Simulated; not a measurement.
From three elastic constants to directional properties of InAs

All numbers below come from an electronic-structure code, DFT PBE0, scalar-relativistic, plane waves, PAW. Settings: 420 eV plane-wave cutoff, Γ-centred 10×10×10 mesh, Fermi-Dirac smearing of 0.15 eV. No spin polarisation.

The cell is fixed (symmetry leaves no force on the atoms) and stands under -0.1 GPa:
```cif
data_structure
_symmetry_space_group_name_H-M 'Fm-3m'
_symmetry_Int_Tables_number 225
_cell_length_a 5.6736
_cell_length_b 5.6736
_cell_length_c 5.6736
_cell_angle_alpha 90.000
_cell_angle_beta 90.000
_cell_angle_gamma 90.000
_cell_volume 182.63
loop_
_atom_site_label
_atom_site_type_symbol
_atom_site_symmetry_multiplicity
_atom_site_Wyckoff_symbol
_atom_site_fract_x
_atom_site_fract_y
_atom_site_fract_z
_atom_site_occupancy
In1 In 4 a 0.00000 0.00000 0.00000 1
As1 As 4 b 0.50000 0.00000 0.00000 1
```

The cell is the ideal cubic rocksalt prototype; this isn't the usual structure of the compound. In a metal, frequencies and elastic constants depend on the k mesh and the smearing, soft modes and shear constants most.

With ions relaxed, on the cubic axes: C11 = 147.4, C12 = 35.7, C44 = 22.5 GPa. The density is 6.901 g/cm³.

Question: Is the crystal stable against strain, and how anisotropic is it?

Answer: Born's conditions hold: C11 + 2C12 = 218.8, C11 − C12 = 111.7 and C44 = 22.5 GPa are all positive. B = (C11 + 2C12)/3 = 72.9 GPa. The two shear moduli are C44 and C′ = (C11 − C12)/2 = 55.8 GPa, so Zener's ratio is A = C44/C′ = 0.40: the shear C44 is the soft one, as in NaCl, KCl, the halide perovskites and the bcc metals V, Nb, Cr and Mo. The Cauchy pressure C12 − C44 is 13.2 GPa; it would vanish for pair forces between atoms on inversion centres at zero pressure, and a positive value is usual with metallic or many-body binding.

Question: Give the sound speeds along the three symmetry directions.

Answer: The Christoffel equation gives ρv² for each branch:
| direction | branch | ρv² | GPa | v (m/s) |
| --- | --- | --- | --- | --- |
| [100] | L | C11 | 147.4 | 4622 |
| [100] | T (×2) | C44 | 22.5 | 1804 |
| [110] | L | (C11 + C12 + 2C44)/2 | 114.0 | 4065 |
| [110] | T, u ∥ [001] | C44 | 22.5 | 1804 |
| [110] | T, u ∥ [1-10] | (C11 − C12)/2 | 55.8 | 2845 |
| [111] | L | (C11 + 2C12 + 4C44)/3 | 102.9 | 3862 |
| [111] | T (×2) | (C11 − C12 + C44)/3 | 44.7 | 2545 |

Question: How does Young's modulus depend on direction?

Answer: Inverting gives S11 = 7.493, S12 = -1.462, S44 = 44.504 TPa⁻¹. Along a unit vector (l, m, n), 1/E = S11 − 2(S11 − S12 − S44/2)(l²m² + m²n² + n²l²), where the last bracket is 0, 1/4 and 1/3 for [100], [110] and [111]: E = 133, 71 and 61 GPa. With A < 1 the cube edge is stiffest. For a film on (001), the biaxial modulus is C11 + C12 − 2C12²/C11 = 166 GPa and the normal strain is −2C12/C11 = -0.48 times the in-plane one.

Cost: 2 runs of about 34 core-minutes in all, on AMD EPYC 9R45 (Zen 5) (shared hosts).